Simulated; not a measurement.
# CdI2-type IrO2

The computed numbers are results of PBE, scalar-relativistic (collinear spin) in a plane-wave PAW code at 420 eV, Γ-centred 12×12×8 mesh, 0.05 eV Gaussian smearing. The datasets are the program's generated set soft_2.

```cif
data_structure
_symmetry_space_group_name_H-M 'P 1'
_symmetry_Int_Tables_number 1
_cell_length_a 3.1481
_cell_length_b 3.1481
_cell_length_c 5.1525
_cell_angle_alpha 90.000
_cell_angle_beta 90.000
_cell_angle_gamma 120.000
_cell_volume 44.22
loop_
_atom_site_label
_atom_site_type_symbol
_atom_site_fract_x
_atom_site_fract_y
_atom_site_fract_z
_atom_site_occupancy
Ir1 Ir 0.00000 0.00000 0.00000 1
O1 O 0.33333 0.66667 0.17297 1
O2 O 0.66667 0.33333 0.82703 1
```

The start was a prototype's sites filled with these elements. The Crystallography Open Database lists the compound in space group P42/mnm, so this is a trial structure.

Magnetic state: weakly polarised, site spin moments Ir 0.09 μB.

The cell above was scaled in volume, and shape and atoms were relaxed at each volume within its symmetry. Energies are counted from the cell above.

The cell is relaxed to zero pressure at this level.

| V (Å³/atom) | ΔE (meV/atom) | P (GPa) | largest moment (μB) |
| --- | --- | --- | --- |
| 13.93 | 0.7 | 0.33 | 0.07 |
| 14.15 | ? | ? | ? |
| 14.45 | 0.1 | 0.18 | 0.08 |
| 14.74 | 0.0 | 0.01 | 0.09 |
| 15.04 | 0.0 | -0.04 | 0.09 |
| 15.33 | 0.1 | -0.08 | 0.10 |
| 15.77 | 0.3 | -0.11 | 0.10 |
| 16.22 | 0.6 | -0.11 | 0.10 |

Problem. Fill in the withheld row.

Solution. ΔE (meV/atom): 0.4, P (GPa): 0.28, largest moment (μB): 0.08.

Problem. Can a bulk modulus be trusted from these points?

Solution. No. The energies are smooth (scatter 0.01 meV/atom), but the fit's B0′ of 16.7 is out of the usual range: the curve is too flat or too lopsided over this range, as for soft or weakly bound crystals, and a third-order form can't fix it.

The fit puts its minimum at 14.88 Å³/atom, 0.9 % over the cell above, so zero pressure fixes the volume only loosely here.

These numbers lack spin–orbit coupling. The run wasn't fully tested for a lower electronic state. So small a moment in a metal hangs on mesh and smearing, and semilocal functionals can overstate it, so the real crystal may have none. Site moments are of spin, integrated over atomic spheres. The structure is built of weakly bound layers, and this functional has no dispersion term, so their spacing and all that hangs on it (volume, the soft elastic constants, low modes, dielectric constants) are poorly given.

Timing: 8 of the runs behind this (inputs of 3 atoms) took 32 to 51 s of wall time each (median 41 s), on 2 threads of Arm Neoverse V2. Launch command: `dft run input.yaml --threads 2 --pin off --max-ram 2662MiB --backend cpu --events-out ev --progress --plain --runs-dir out`. The hosts were shared, and the program was a development build.
